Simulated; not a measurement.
## Structure search: one Be3CdTe4 candidate

Method: DFT PBE, scalar-relativistic, plane waves, PAW. Cutoff 420 eV, Gaussian smearing, Γ-centred meshes. Cell and atoms relax first on a coarse mesh, the cell is then made exact in the group found at 0.06 to 0.08 Å, and last on a converged mesh; the steps can't lower the symmetry of their start. No spin polarisation.

This trial cell of Be3CdTe4 was written down by chemical analogy (P-4m2, No. 115). Its size is a guess.

```cif
data_structure
_symmetry_space_group_name_H-M 'P 1'
_symmetry_Int_Tables_number 1
_cell_length_a 4.0300
_cell_length_b 4.0300
_cell_length_c 11.4000
_cell_angle_alpha 90.000
_cell_angle_beta 90.000
_cell_angle_gamma 90.000
_cell_volume 185.15
loop_
_atom_site_label
_atom_site_type_symbol
_atom_site_fract_x
_atom_site_fract_y
_atom_site_fract_z
_atom_site_occupancy
Be1 Be 0.00000 0.00000 0.50000 1
Be2 Be 0.50000 0.50000 0.73500 1
Be3 Be 0.50000 0.50000 0.26500 1
Cd1 Cd 0.00000 0.00000 0.00000 1
Te1 Te 0.00000 0.50000 0.61500 1
Te2 Te 0.50000 0.00000 0.38500 1
Te3 Te 0.50000 0.00000 0.85500 1
Te4 Te 0.00000 0.50000 0.14500 1
```

Energies over the elements count from the elements' standard structures at the same level, with no fitted energy shifts.

**Question.** What does it relax into?

**Answer.** The symmetry stays P-4m2 (No. 115). The volume per atom grows by 11.0 %, from 23.1 to 25.7 Å³. The shortest distance goes from 2.40 Å (Be–Te) to 2.47 Å (Be–Te). Conventional cell: a = 4.126 Å, c = 12.071 Å. Around Be on a site of symmetry -4m2 lie 4 Te at 2.48 Å; Be on a site of symmetry 2mm has 4 Te at 2.47–2.49 Å; Cd has 4 Te at 2.81 Å; Te on its first site is surrounded by 4 Be at 2.48–2.49 Å; around Te on its second site lie 2 Be at 2.47 Å and 2 Cd at 2.81 Å.

Space group P-4m2 (No. 115). a = 4.126 Å, b = 4.126 Å, c = 12.071 Å, α = 90.00°, β = 90.00°, γ = 90.00°
| atom | site | symmetry | x | y | z |
| --- | --- | --- | --- | --- | --- |
| Be | 1d | -4m2 | 0.0000 | 0.0000 | 0.5000 |
| Be | 2f | 2mm. | 0.5000 | 0.5000 | 0.7298 |
| Cd | 1a | -4m2 | 0.0000 | 0.0000 | 0.0000 |
| Te | 2g | 2mm. | 0.0000 | 0.5000 | 0.6146 |
| Te | 2g | 2mm. | 0.5000 | 0.0000 | 0.8418 |

**Question.** How does it come out in energy, and is it a metal?

**Answer.** The energy over the elements is −0.341 eV/atom. The gap on the 8×8×4 mesh of the 8-atom cell is 1.80 eV.

It lies below the elements, which doesn't yet make it stable against other compounds or structures.

The last run used Gaussian smearing of 0.02 eV. These runs have no spin–orbit coupling, which can matter for Te. Kohn–Sham gaps at this level usually fall short of measured ones. The missing spin–orbit coupling can work the other way here. The reference form of Te is held partly by dispersion forces, which this level lacks. A later test with randomly moved atoms came back to the same energy, though modes that don't fit the test's cell weren't probed.

Run times: of two of the runs behind this (PBE cell relaxation; inputs of 8 atoms), the shorter took 41 s of wall time and the longer 3.3 min, on one thread of Intel Xeon at 2.7 GHz. Launch command: `dft run input.yaml --threads 1 --pin off --max-ram 2560MiB --backend cpu --events-out ev --progress --plain --runs-dir out`. The hosts were shared, and the program was a development build.
